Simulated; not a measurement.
## LuBi: pressure against volume scale

All results are calculated. Periodic Kohn-Sham DFT of a crystal at fixed atoms, scaled to volume_scale times the given cell; pressure positive in compression, energy less spherical unpolarised free atoms, largest_vzz the field gradient of largest size among the nuclei.

The cell before it is scaled or strained (space group Fm-3m, No. 225):
```
cell vectors (Å)
   0.0000     3.1177     3.1177
   3.1177     0.0000     3.1177
   3.1177     3.1177     0.0000
atoms (fractions of the cell vectors)
Lu  0.00000  0.00000  0.00000
Bi  0.50000  0.50000  0.50000
```

Settings of every row: method frozen-core PAW; functional PBE; relativity scalar; k mesh 10x10x10; filling fermi-dirac; smearing width 0.08 eV; wave cutoff 420 eV; paw set soft_2.

Atom start moment: 0 on all atoms.

Limits: no spin-orbit coupling on heavy atoms; the cell comes from a prototype or a list of computed structures and needn't be the stable phase.

```csv
row,volume scale,V (Å³/atom),pressure (GPa)
1,0.9405,28.501,3.81
2,0.97,29.395,?
3,1,30.303,-0.016
4,1.03,31.213,-1.536
5,1.06,32.122,-2.837
```

Question: what pressure should row 2 give?

Worked fit of pressure. Take u = (V_r/V)^(2/3) − 1 with V_r = 30.758 Å³ an atom, which is twice the finite (Eulerian) strain; such expansions in the strain, on which the Birch-Murnaghan equation of state is built, carry the rest volume and the bulk modulus. The shown rows have u = 0.05212, 0.00999, -0.00974, -0.02851. Least squares give pressure = −0.8072 + 77.309 × u + 216.27 × u² GPa; a straight line predicts inner rows, each left out in turn, worse (root mean square 0.21 against 0.0076 GPa). The rows lie off it by 0.000, -0.003, 0.004, -0.002. The pressure vanishes at u = 0.0102, or V = 30.3 Å³ an atom, and there the bulk modulus at fixed shape and fractions is B = −V dP/dV = (2/3)(1 + u) dP/du = 55 GPa. The withheld row has u = 0.03068, so the fit gives −0.8072 + 77.309 × (0.03068) + 216.27 × (0.03068)² = 1.768 GPa.

The calculation gave 1.763 GPa. The fit lies 0.005 GPa (0.075 % of the column's range) above it; its largest miss of a shown row is 0.004 GPa.

Cost: 5 timed runs behind this (inputs of 2 atoms) took 8.4 to 26 s of wall time each (median 9.1 s), on one thread of Intel Xeon Platinum 8259CL (Skylake/Cascade Lake). Launch command: `dft run input.yaml --threads 1 --pin off --max-ram 2048MiB --backend cpu --events-out ev --progress --plain --runs-dir out`. The hosts were shared, so the times are rough. The program was a development build.
